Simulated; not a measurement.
Theory: DFT PBE, scalar-relativistic, plane waves, PAW, and for the lanthanide a 4f-in-core norm-conserving potential. Cutoff 690 eV, Γ-centred meshes of about 0.25 Å⁻¹ or finer for metals and 0.3 Å⁻¹ for insulators (2π included), Gaussian smearing. No spin polarisation.

Temperature and zero-point effects are left out.

Compare these two cells of SmAg, each relaxed at this level.

A.

```cif
data_structure
_symmetry_space_group_name_H-M 'R-3m:H'
_symmetry_Int_Tables_number 166
_cell_length_a 6.0442
_cell_length_b 6.0442
_cell_length_c 14.4155
_cell_angle_alpha 90.000
_cell_angle_beta 90.000
_cell_angle_gamma 120.000
_cell_volume 456.08
loop_
_atom_site_label
_atom_site_type_symbol
_atom_site_symmetry_multiplicity
_atom_site_Wyckoff_symbol
_atom_site_fract_x
_atom_site_fract_y
_atom_site_fract_z
_atom_site_occupancy
Sm1 Sm 6 c 0.33333 0.66667 0.29811 1
Sm2 Sm 3 a 0.00000 0.00000 0.00000 1
Ag1 Ag 9 d 0.16667 0.33333 0.83333 1
```

B.

```cif
data_structure
_symmetry_space_group_name_H-M 'P4/nmm:1'
_symmetry_Int_Tables_number 129
_cell_length_a 3.7567
_cell_length_b 3.7567
_cell_length_c 7.2955
_cell_angle_alpha 90.000
_cell_angle_beta 90.000
_cell_angle_gamma 90.000
_cell_volume 102.96
loop_
_atom_site_label
_atom_site_type_symbol
_atom_site_symmetry_multiplicity
_atom_site_Wyckoff_symbol
_atom_site_fract_x
_atom_site_fract_y
_atom_site_fract_z
_atom_site_occupancy
Sm1 Sm 2 c 0.00000 0.50000 0.83260 1
Ag1 Ag 2 c 0.00000 0.50000 0.40126 1
```

Problem. Which form is favoured at zero pressure, and by what margin per atom?

Solution. B is lower, by 65 meV/atom. A has space group R-3m (No. 166), 25.3 Å³/atom and no gap on its mesh; B has space group P4/nmm (No. 129), 25.7 Å³/atom and no gap. Counting all near atoms (those within 1.25 times the shortest distance at each site; a plus sign parts nearer from farther groups; a slash parts the counts of unlike sites), A has Sm 6+6/16, Ag 6+6 and B has Sm 5+8, Ag 9+4. In A, Sm on a site of symmetry 3m is surrounded by 9 Ag at 3.39–3.57 Å and 7 Sm at 3.53–3.79 Å; Sm on a site of symmetry -3m has 6 Ag at 2.97 Å and 6 Sm at 3.53 Å; Ag is surrounded by 2 Sm at 2.97 Å, 4 Ag at 3.02 Å and 6 Sm at 3.39–3.57 Å. In B, Sm has 5 Ag at 3.15–3.16 Å, 8 Sm at 3.61–3.76 Å and 1 Ag at 4.15 Å; Ag has 4 Ag at 3.02 Å, 5 Sm at 3.15–3.16 Å, 4 Ag at 3.76 Å and 1 Sm at 4.15 Å. Both come from trial cells of a structure search, whose lowest cell (caesium chloride type, Pm-3m, 25.4 Å³/atom) lies 110 meV/atom below the lower of the two. The part of the Crystallography Open Database at hand lists SmAg in space group No. 221, which no cell shown has.

Cells relaxed within their symmetry can be saddle points. Some types were kept out of the candidates beforehand, so the set may lack a known form.

The lanthanide is trivalent by construction, without f bands, f moments or other valences.

Run times: 3 of the runs behind this (PBE cell relaxation; inputs of 2 to 6 atoms) took 22 s to 2.1 min of wall time each, on one thread of Arm Neoverse V2. Launch command: `dft run input.yaml --threads 1 --pin off --max-ram 2816MiB --backend cpu --events-out ev --progress --plain --runs-dir out`. The hosts were shared, so the times are rough. The program was a development build.
